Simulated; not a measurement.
## A series in volume scale on YN

All results are calculated. Periodic Kohn-Sham DFT of a crystal at fixed atoms, scaled to volume_scale times the given cell; pressure positive in compression, energy less spherical unpolarised free atoms, largest_vzz the field gradient of largest size among the nuclei.

The cell before it is scaled or strained (space group F-43m, No. 216):
```
YN
1.0
      0.0000     2.6393     2.6393
      2.6393     0.0000     2.6393
      2.6393     2.6393     0.0000
Y N
1 1
Direct
  0.00000 0.00000 0.00000
  0.25000 0.25000 0.25000
```

Settings of every row: method frozen-core PAW; functional PBE; relativity scalar; k mesh 12x12x12; filling fermi-dirac; smearing width 0.08 eV; wave cutoff 420 eV; paw set soft_2.

Atom start moment: 0 on all atoms.

Limits: the cell comes from a prototype or a list of computed structures and needn't be the stable phase.

```
row  volume scale  V (Å³/atom)  pressure (GPa)
  1        0.9405       17.291           7.747
  2          0.97       17.834           3.629
  3             1       18.386           0.004
  4          1.03       18.937           -3.13
  5          1.06       19.488               ?
```

Question: what pressure should row 5 give?

Worked fit of pressure. Take u = (V_r/V)^(2/3) − 1 with V_r = 18.11 Å³ an atom, which is twice the finite (Eulerian) strain; such expansions in the strain, on which the Birch-Murnaghan equation of state is built, carry the rest volume and the bulk modulus. The shown rows have u = 0.03133, 0.01029, -0.01003, -0.02933. Least squares give pressure = 1.7507 + 178.467 × u + 411.92 × u² GPa; a straight line predicts inner rows, each left out in turn, worse (root mean square 0.24 against 0.004 GPa). The rows lie off it by 0.001, -0.002, 0.002, -0.001. The pressure vanishes at u = -0.0100, or V = 18.39 Å³ an atom, and there the bulk modulus at fixed shape and fractions is B = −V dP/dV = (2/3)(1 + u) dP/du = 112 GPa. The withheld row has u = -0.04771, so the fit gives 1.7507 + 178.467 × (-0.04771) + 411.92 × (-0.04771)² = -5.826 GPa.

The calculation gave -5.84 GPa. The fit lies 0.014 GPa (0.1 % of the column's range) above it; its largest miss of a shown row is 0.002 GPa. This row lies beyond the range of the fit.

Timing: 5 timed runs behind this (inputs of 2 atoms) took 3.4 to 18 s of wall time each (median 3.8 s), on one thread (processor not recorded). The program was a development build.
